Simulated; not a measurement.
**Levels of theory for AlBAs₂ (ordering on zincblende)**

All numbers come from a PAW code. Values at 0 K without nuclear motion; no magnetic order is allowed, and the phase may be a hypothetical one.

The cell is AlBAs₂ as one 8-atom ordering (Cm) on the zincblende lattice; cell and atoms were relaxed with r2SCAN. It is monoclinic, Cm (No. 8); conventional cell a = 12.166 Å, b = 3.664 Å, c = 6.542 Å, β = 99.2°, 18.00 Å³ an atom. B has 4 As at 2.11–2.17 Å; Al has 4 As at 2.41–2.45 Å; B has 4 As at 2.08–2.18 Å; Al has 4 As at 2.39–2.46 Å; As has 2 B at 2.17 Å and 2 Al at 2.43–2.45 Å; As has 2 B at 2.11 Å and 2 Al at 2.41 Å; As has 3 B at 2.11–2.18 Å and 1 Al at 2.46 Å; As has 1 B at 2.08 Å and 3 Al at 2.39–2.41 Å.

```
CELL_PARAMETERS angstrom
6.08292 -1.83223 0.03019
6.08292 1.83223 0.03019
-1.07491 0.00000 6.45329
ATOMIC_POSITIONS crystal
B 0.99640 0.99640 0.97884
Al 0.50397 0.50397 0.50251
B 0.25476 0.25476 0.76498
Al 0.74605 0.74605 0.24603
As 0.54473 0.54473 0.14692
As 0.07933 0.07933 0.71897
As 0.82107 0.82107 0.91796
As 0.30370 0.30370 0.47377
```

Band edges at fixed r2SCAN geometry:

| level | k mesh | gap (eV) | kind | edges | least direct gap (eV) | rough cost |
| --- | --- | --- | --- | --- | --- | --- |
| PBE | 8×8×4 | 0.71 | indirect | Γ → L₂ | 0.95 | 70 core-seconds |
| PBE+SOC | 8×8×4 | 0.68 | indirect | Γ → L₂ | 0.92 | 8 core-minutes |
| r2SCAN | 8×8×4 | 1.01 | indirect | Γ → L₂ | 1.24 | 2.5 core-minutes |
| HSE06 | 4×4×2 | 1.34 | indirect | Γ → L₂ | 1.69 | 7 core-minutes |
| PBE0 | 4×4×2 | 2.01 | indirect | Γ → L₂ | 2.38 | 8 core-minutes |

PBE, PBE+SOC: smearing of 0.02 eV; the others have fixed occupations.
Wave cutoffs: 420 eV, 500 eV (r2SCAN).
Costs come from shared machines and give only the order; PBE's includes the band path. The runs had 4 threads of Arm Neoverse V1, with other jobs on the host.

HSE06 gives an indirect gap of 1.34 eV, from Γ to L₂; the least direct gap is 1.69 eV at Γ. Spin-orbit coupling changes the PBE gap by -0.03 eV, to 0.68 eV.

r2SCAN covers 48 % of the step from PBE to HSE06, while HSE06 needs about 2.9 times r2SCAN's cost (on a coarser mesh). For gaps to 0.1 eV, spin-orbit coupling (up to 0.03 eV here) can be left out. Among these functionals the gap stays indirect.

Only the levels marked +SOC include spin-orbit coupling.

The meshes of the hybrids are coarse, so their gaps aren't converged to the digits shown.
